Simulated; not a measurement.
A single-point calculation of ScIn₃N₄ as one 8-atom ordering (Cm) on the wurtzite lattice with a PAW code, at the level PBE0. Cell and atoms come from a relaxation with r2SCAN.

input.yaml:
```yaml
crystal:
  lattice:
    - [6.4135136022, -1.7711435765, -0.0584765615]
    - [6.4135136022, 1.7711435765, -0.0584765615]
    - [-2.8640809253, 0.0, 5.4072930058]
  atoms:
    - { symbol: In, position: [0.0026771531, 0.0026771531, 0.333305185] }
    - { symbol: In, position: [0.2517695341, 0.2517695341, 0.919015033] }
    - { symbol: "N", position: [0.810120228, 0.810120228, 0.1503248385] }
    - { symbol: "N", position: [0.0596550187, 0.0596550187, 0.7264547824] }
    - { symbol: In, position: [0.4995967009, 0.4995967009, 0.8339437754] }
    - { symbol: Sc, position: [0.7531171573, 0.7531171573, 0.4211505248] }
    - { symbol: "N", position: [0.3065477576, 0.3065477576, 0.6341450868] }
    - { symbol: "N", position: [0.5665164502, 0.5665164502, 0.2316607741] }
kpoints:
  mp_grid: { grid: [4, 4, 4] }
  band_path:
    path:
      - [0.0, 0.0, 0.0]
      - [-0.2746522781, 0.2746522781, 0.0]
      - [0.2746522781, 0.7253477219, 0.0]
      - [0.5, 0.5, 0.0]
      - [0.5, 0.5, -0.5]
      - [0.2500472305, 0.7499527695, -0.5]
      - [-0.2500472305, 0.2500472305, -0.5]
      - [0.0, 0.0, -0.5]
      - [0.0, 0.5, -0.5]
      - [0.111979, 0.111979, 0.041667]
    npoints: 1
hamiltonian:
  xc: pbe0
scf:
  occupations: { method: fixed }
  n_extra_bands: 6
output:
  forces: true
  stress: true
  eigenvalues: true
```

Run as `dft run input.yaml --threads 4 --pin off --max-ram 6451MiB --backend cpu --events-out ev --progress --plain --runs-dir out`. It took 3.3 min on 4 threads of Arm Neoverse V2, with other jobs on the host, load about 0.7 per core; peak host memory 3 GiB.

The log, with set-up remarks and timings taken out:
```
scf.n_extra_bands = 6 over 35 filled bands (N_el = 70.0): the run solves 41 bands
Pseudopotential: In, paw, valence charge 13, recommended cutoff 420 eV (normal)
Pseudopotential: N, paw, valence charge 5, recommended cutoff 420 eV (normal)
Pseudopotential: Sc, paw, valence charge 11, recommended cutoff 420 eV (normal)
Functional definition: PBE0
  parameter a = 0.25
  parameter kappa = 0.804
  parameter beta = 0.06672455060314922
  exchange = (1 - a)*pbe_x(kappa = kappa, mu = beta*pi^2/3) + a*exact_x
  correlation = pbe_c(beta = beta)
Crystal: 8 atoms, lattice volume = 122.252 Å³
Basis set: ecut = 420 eV, 2361 PW (Γ)
Symmetry: 2 space group operations
Space group: Cm (ITA 8)
k-points: 24 of 64 (time reversal used)
[warm-up without exact exchange]
SCF 1 stopped early in 5 iterations: F = -20467.849319 eV  dr2 = 2.59e-5
[exact exchange on]
SCF 2 stopped early in 7 iterations: F = -20477.971866 eV  dr2 = 1.91e-5
hybrid outer 1: dexx = +6.148e-2 eV, tail = 1.05e-4 eV
SCF 3 converged in 8 iterations: F = -20477.971350 eV  dr2 = 5.50e-10
hybrid outer 2: dexx = +9.053e-6 eV, tail = 3.88e-8 eV, Δε = 5.55e-3 eV, ΔF = 6.34e-3 eV/Å
Free energy (F): -20477.971350 eV
Fermi energy:    7.953504 eV
--- Per-component energies (eV) ---
  E_band       = -314.559893
  E_kinetic    = 1515.958851
  E_local      = -4835.048527
  E_nonlocal   = 1365.318088
  E_hartree    = 1823.784242
  E_xc         = -761.241637
  E_vxc        = -564.665627
  E_exx        = -213.940484
  E_paw        = -13964.674551
  E_vpaw       = -1015.810912
  E_ewald      = -5409.455273
  E_core_change = 1.327480
--- Forces (eV/Å), atoms counted from 1 ---
  atom   1  In    -0.00665      0.00000      0.01803
  atom   2  In    -0.01716      0.00000      0.00023
  atom   3  N       0.03441      0.00000    -0.03105
  atom   4  N     -0.00396      0.00000      0.00406
  atom   5  In      0.02698      0.00000      0.00278
  atom   6  Sc    -0.00472      0.00000    -0.01840
  atom   7  N       0.01049      0.00000      0.04476
  atom   8  N     -0.03934      0.00000    -0.02065
--- Stress (GPa, compression-positive) ---
       -1.282906       0.000000       0.015998
        0.000000      -1.135141       0.000000
        0.015998       0.000000      -1.319166
  P = ⅓ Tr σ = -1.2457 GPa (-12.457 kbar)
```

bands.tsv, columns around the gap (it counts bands from 0):
```tsv
# k_distance	band_30	band_31	band_32	band_33	band_34	band_35	band_36	band_37	band_38
# fermi_ev = 7.953504
# [0, 0, 0] at k_distance = 0.000000
# [-0.2746522781, 0.2746522781, 0] at k_distance = 0.974337
# [0.2746522781, 0.7253477219, 0] at k_distance = 1.558154
# [0.5, 0.5, 0] at k_distance = 2.357581
# [0.5, 0.5, -0.5] at k_distance = 2.941417
# [0.2500472305, 0.7499527695, -0.5] at k_distance = 3.828132
# [-0.2500472305, 0.2500472305, -0.5] at k_distance = 4.385131
# [0, 0, -0.5] at k_distance = 5.272181
# [0, 0.5, -0.5] at k_distance = 6.201763
# [0.111979, 0.111979, 0.041667] at k_distance = 7.258950
# levels_relative_to = fermi_ev
0.000	-0.980	-0.872	-0.080	-0.055	0.000	2.366	5.344	5.641	6.179
0.974	-1.846	-1.650	-1.448	-1.092	-0.723	5.790	5.844	6.330	6.772
1.558	-1.846	-1.650	-1.448	-1.092	-0.723	5.790	5.844	6.330	6.772
2.358	-1.306	-1.056	-0.524	-0.104	-0.094	4.549	4.958	6.248	6.423
2.941	-1.142	-0.921	-0.604	-0.471	-0.307	4.804	5.123	6.689	7.059
3.828	-1.679	-1.135	-1.078	-0.978	-0.687	5.238	5.438	5.826	6.586
4.385	-1.679	-1.135	-1.078	-0.978	-0.687	5.238	5.438	5.826	6.586
5.272	-1.287	-0.985	-0.864	-0.067	-0.065	5.042	5.180	6.172	6.814
6.202	-1.647	-1.387	-0.966	-0.885	-0.724	5.376	5.551	6.035	6.375
7.259	-1.049	-0.874	-0.405	-0.070	-0.004	2.793	5.307	5.649	6.442
```
In order the rows are Γ, C, C₂, Y₂, M₂, D, D₂, A, L₂, (0.112, 0.112, 0.042).

With PBE0 the gap is 2.37 eV and direct, at Γ. Edges are sought over the mesh and the listed points. With the atoms held, the mean pressure is -1.2 GPa (compression positive). (The program warns that its thresholds are loose for a hybrid's stress.) The largest force is 0.05 eV/Å.

No spin polarisation. The prototype was imposed, so other structures may be more stable.

The runs are scalar-relativistic, without spin-orbit coupling.

The meshes of the hybrids are coarse, so their gaps aren't converged to the digits shown.
